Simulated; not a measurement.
# RaS: the cost of one run

Method: DFT r²SCAN, scalar-relativistic, plane waves, PAW.

2 further runs of the same task are left out: 1 that didn't finish, 1 set aside as unsound or not needed.

**1. The structure to begin with**

It takes space group P-6m2 (No. 187, hexagonal). The conventional cell has a = 4.485 Å, b = 4.485 Å, c = 4.092 Å, α = 90.00°, β = 90.00°, γ = 120.00°. Ra (site symmetry -6m2) has 6 S at 3.30 Å as nearest neighbours. Around S (site symmetry -6m2) lie 6 Ra at 3.30 Å.

Coordinates:

```cif
data_structure
_symmetry_space_group_name_H-M 'P 1'
_symmetry_Int_Tables_number 1
_cell_length_a 4.4848
_cell_length_b 4.4848
_cell_length_c 4.0919
_cell_angle_alpha 90.000
_cell_angle_beta 90.000
_cell_angle_gamma 120.000
_cell_volume 71.27
loop_
_atom_site_label
_atom_site_type_symbol
_atom_site_fract_x
_atom_site_fract_y
_atom_site_fract_z
_atom_site_occupancy
Ra1 Ra 0.00000 0.00000 0.00000 1
S1 S 0.66667 0.33333 0.50000 1
```

An earlier run at r²SCAN left this cell at 35.637 Å³/atom and -0.01 GPa (6×6×6 mesh).

The changes: atom 2 (S) moved 0.08 Å along z; strain e6 = -0.01, atoms carried along; all atoms moved at random (σ = 0.15 Å), cell strained at random (1 %).

**2. Atom 2 (S) moved 0.08 Å along z**

Contents of input.yaml:

```yaml
crystal:
  lattice:
    - [4.4847563236, 0.0, 0.0]
    - [-2.2423781618, 3.883912906, 0.0]
    - [0.0, 0.0, 4.0919199607]
  atoms:
    - { symbol: Ra, position: [0.0, 0.0, 0.0] }
    - { symbol: S, position: [0.6666666667, 0.3333333333, 0.5195507245] }
basis:
  ecutwfc: 600
  ecutrho_ratio: 5
kpoints:
  mp_grid: { grid: [6, 6, 6] }
hamiltonian:
  xc: r2scan
scf:
  occupations: { method: gaussian, width: 0.05 }
output:
  forces: true
  stress: true
  eigenvalues: true
  write_density: true
  write_potential: true
  elf: true
  volumetric_format: npy
```

Command:

```sh
> dft run input.yaml --threads 2 --pin off --max-ram 3072MiB --backend cpu --events-out ev --progress --plain --runs-dir out
```

**Question.** How long does this run take on 2 threads of Arm Neoverse N1, shared host, and how much memory does it need?

About 18 s, with a peak of 0.74 GiB.
